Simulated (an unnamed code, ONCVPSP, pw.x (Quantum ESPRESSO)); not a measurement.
# zirconium: does the ONCV potential hold in the solid?

ONCVPSP 4.0.1.1 (patched build) input, shortened (lines: element, Z, core and valence counts, functional; n l f; lmax; l rc ep ncon nbas qcut; lloc lpopt rc5 dvloc0; l nproj debl; icmod fcfact rcfact), PBE, scalar-relativistic:

```
  Zr 40.00    8    2        4      upf
    1    0    2.00
    2    0    2.00
    2    1    6.00
    3    0    2.00
    3    1    6.00
    3    2   10.00
    4    0    2.00
    4    1    6.00
    4    2    2.00
    5    0    2.00
    2
    0    2.85    0.00    5    8    2.30
    1    2.75    0.34    3    6    3.40
    2    1.85    0.00    4    8    5.20
    2    5    1.85    0.00
    0    2    1.20
    1    2    2.60
    2    0    2.20
    0    0.00    0.00
```

In the p channel the program set the typed energies aside and used 0.050, 2.650 Ha.

Atomic tests: cutoffs needed: 14 Ha and 44 Ha (the cutoffs (Ha) at which the residual kinetic energy of the hardest occupied pseudo-wave falls to 1 and 0.1 mHa per electron); ghost test: no bound ghost flagged; GHOST(+) flagged for s at 2.65 eV, p at 58.7 eV; configuration tests: 2 of 4 tests not solved or not reliable.

Crystal test: fcc Zr in pw.x 7.5, no spin, 13³ k-points, Fermi–Dirac smearing 0.01 Ry, cutoffs 105/420 Ry. The reference is all-electron LAPW (unnamed code) with the same functional, mesh and smearing; V0 and B0 come from Birch–Murnaghan fits to the pressures at five volumes. Errors are pseudo minus all-electron; Δ is the rms difference of the E(V) curves that follow from these fits, minima aligned, over ±6 % about the mean V0. Mesh and smearing are coarse, so the numbers serve the comparison and aren't converged zero-temperature values; the lattice is a test structure that the element need not adopt.

| V (Å³/atom) | P all-electron (GPa) | P pseudo (GPa) |
| --- | --- | --- |
| 22.068 | 5.32 | 5.67 |
| 22.648 | 2.68 | 3.16 |
| 23.229 | 0.31 | 0.89 |
| 23.810 | -1.83 | -1.16 |
| 24.390 | -3.75 | -3.02 |

All-electron: a0 = 4.534 Å (V0 = 23.31 Å³/atom), B0 = 89.0 GPa.

Pseudopotential: mean pressure error (GPa): +0.56; a0 (Å): 4.545; a0 error (%): +0.24; B0 error (%): -5.9; Δ (meV/atom): 3.1. The generator flags a localised state at positive energy (s at 3 eV). Atomic configuration tests: 2 of 4 tests not solved or not reliable.

Q: At the middle volume, how do free energy and pressure move when the wave cutoff is lowered (ecutrho kept at four times it)?

A:

| cutoff (Ry) | shift of F (meV/atom) | shift of P (GPa) |
| --- | --- | --- |
| 47 | +9.1 | -0.10 |
| 63 | +5.6 | +0.02 |
| 84 | +0.8 | -0.00 |

Input at the middle volume:

```
&control
  calculation='scf', prefix='x', pseudo_dir='./', outdir='./tmp', tstress=.true., disk_io='none'
/
&system
  ibrav=0, nat=1, ntyp=1, ecutwfc=105, ecutrho=420, nbnd=9,
  occupations='smearing', smearing='fd', degauss=0.01
/
&electrons
  conv_thr=1e-09, mixing_beta=0.4, electron_maxstep=70
/
ATOMIC_SPECIES
Zr 1.0 Zr.UPF
CELL_PARAMETERS angstrom
  0.00000000 2.26464521 2.26464521
  2.26464521 0.00000000 2.26464521
  2.26464521 2.26464521 0.00000000
ATOMIC_POSITIONS crystal
Zr 0.0000 0.0000 0.0000
K_POINTS automatic
13 13 13 0 0 0
```

```bash
pw.x < Zr.scf.in > Zr.scf.out
```

Lines of the output:

```
Message from routine setup:
     using ibrav=0 with symmetry is DISCOURAGED, use correct ibrav instead
     lattice parameter (alat)  =       6.0522  a.u.
     unit-cell volume          =     156.7571 (a.u.)^3
     number of electrons       =         4.00
     number of Kohn-Sham states=            9
     kinetic-energy cutoff     =     105.0000  Ry
     charge density cutoff     =     420.0000  Ry
     scf convergence threshold =      1.0E-09
     Exchange-correlation= PBE
     number of k points=    84  Fermi-Dirac smearing, width (Ry)=  0.0100
     iteration #  1     ecut=   105.00 Ry     beta= 0.40
     total energy              =      -6.05465968 Ry
     estimated scf accuracy    <       0.00952954 Ry
     iteration #  2     ecut=   105.00 Ry     beta= 0.40
     total energy              =      -6.05438316 Ry
     estimated scf accuracy    <       0.00237903 Ry
     iteration #  3     ecut=   105.00 Ry     beta= 0.40
     total energy              =      -6.05471951 Ry
     estimated scf accuracy    <       0.00004677 Ry
     iteration #  4     ecut=   105.00 Ry     beta= 0.40
     c_bands:  1 eigenvalues not converged
     total energy              =      -6.05474012 Ry
     estimated scf accuracy    <       0.00000745 Ry
     iteration #  5     ecut=   105.00 Ry     beta= 0.40
     total energy              =      -6.05474181 Ry
     estimated scf accuracy    <       0.00000058 Ry
     iteration #  6     ecut=   105.00 Ry     beta= 0.40
     total energy              =      -6.05474209 Ry
     estimated scf accuracy    <          5.3E-09 Ry
     iteration #  7     ecut=   105.00 Ry     beta= 0.40
     total energy              =      -6.05474211 Ry
     estimated scf accuracy    <          3.8E-09 Ry
     iteration #  8     ecut=   105.00 Ry     beta= 0.40
     the Fermi energy is     8.1139 ev
!    total energy              =      -6.05474211 Ry
     estimated scf accuracy    <          8.4E-11 Ry
     smearing contrib. (-TS)   =      -0.00679441 Ry
     The total energy is F=E-TS. E is the sum of the following terms:
     one-electron contribution =       4.61194932 Ry
     hartree contribution      =       0.02905508 Ry
     xc contribution           =      -2.11823377 Ry
     ewald contribution        =      -8.57071832 Ry
     convergence has been achieved in   8 iterations
          total   stress  (Ry/bohr**3)                   (kbar)     P=        8.95
     Message from routine punch:
     Nothing written, as per user request (disk_io='none')
```

The run at the middle volume (84 k-points, 8 iterations) took about 23 s on one core of a shared host (Neoverse-V2, 32 threads, 247 GiB, load 18).
